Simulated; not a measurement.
All numbers below come from DFT PBE, scalar-relativistic, plane waves, PAW. Settings: cutoff 420 eV, Γ-centred meshes spaced at most about 0.3 Å⁻¹, and about 0.25 Å⁻¹ or finer for metals (2π included), Gaussian smearing. No spin polarisation.

All energies are static (0 K, no zero-point motion).

Two relaxed structures of Mg₅SnN₂:

A.

```cif
data_structure
_symmetry_space_group_name_H-M 'Pmm2'
_symmetry_Int_Tables_number 25
_cell_length_a 3.4997
_cell_length_b 4.1940
_cell_length_c 9.9047
_cell_angle_alpha 90.000
_cell_angle_beta 90.000
_cell_angle_gamma 90.000
_cell_volume 145.38
loop_
_atom_site_label
_atom_site_type_symbol
_atom_site_symmetry_multiplicity
_atom_site_Wyckoff_symbol
_atom_site_fract_x
_atom_site_fract_y
_atom_site_fract_z
_atom_site_occupancy
Mg1 Mg 1 a 0.00000 0.00000 0.32163 1
Mg2 Mg 1 b 0.00000 0.50000 0.78768 1
Mg3 Mg 1 d 0.50000 0.50000 0.46466 1
Mg4 Mg 1 c 0.50000 0.00000 0.64469 1
Mg5 Mg 1 c 0.50000 0.00000 0.98115 1
Sn1 Sn 1 b 0.00000 0.50000 0.10847 1
N1 N 1 d 0.50000 0.50000 0.67736 1
N2 N 1 c 0.50000 0.00000 0.43238 1
```

B.

```cif
data_structure
_symmetry_space_group_name_H-M 'I4/mmm'
_symmetry_Int_Tables_number 139
_cell_length_a 4.2701
_cell_length_b 4.2701
_cell_length_c 14.8577
_cell_angle_alpha 90.000
_cell_angle_beta 90.000
_cell_angle_gamma 90.000
_cell_volume 270.91
loop_
_atom_site_label
_atom_site_type_symbol
_atom_site_symmetry_multiplicity
_atom_site_Wyckoff_symbol
_atom_site_fract_x
_atom_site_fract_y
_atom_site_fract_z
_atom_site_occupancy
Mg1 Mg 8 g 0.00000 0.50000 0.14172 1
Mg2 Mg 2 b 0.50000 0.50000 0.00000 1
Sn1 Sn 2 a 0.00000 0.00000 0.00000 1
N1 N 4 e 0.50000 0.50000 0.15508 1
```

Problem. Which form is favoured at zero pressure, and by what margin per atom?

Solution. A is lower, by 79 meV/atom. A has space group Pmm2 (No. 25), 18.2 Å³/atom and no gap on its mesh; B has space group I4/mmm (No. 139), 16.9 Å³/atom and no gap. The lower one is the more open, so pressure narrows the difference. In A, around Mg on its first site lie 2 N at 2.07 Å, 2 Sn at 2.98 Å, 4 Mg at 3.08 Å and 4 Mg at 3.50–3.65 Å; Sn is surrounded by 7 Mg at 2.98–3.18 Å and 2 Sn at 3.50 Å; N on its first site has 5 Mg at 2.06–2.12 Å; 5 more sites not described. In B, Mg on a site of symmetry 2mm has 2 N at 2.14 Å, 2 Sn at 3.00 Å, 6 Mg at 3.00–3.02 Å and 1 Mg at 3.22 Å; Sn has 12 Mg at 3.00–3.02 Å; around N lie 4 Mg at 2.14 Å and 1 Mg at 2.30 Å; 1 more site not described. Both come from invented guesses. The lowest form computed isn't among them: it has space group P3m1 (No. 156), 17.7 Å³/atom and lies 5 meV/atom below the best shown.

Cells relaxed within their symmetry can be saddle points. Some types were kept out of the candidates beforehand, so the set may lack a known form.
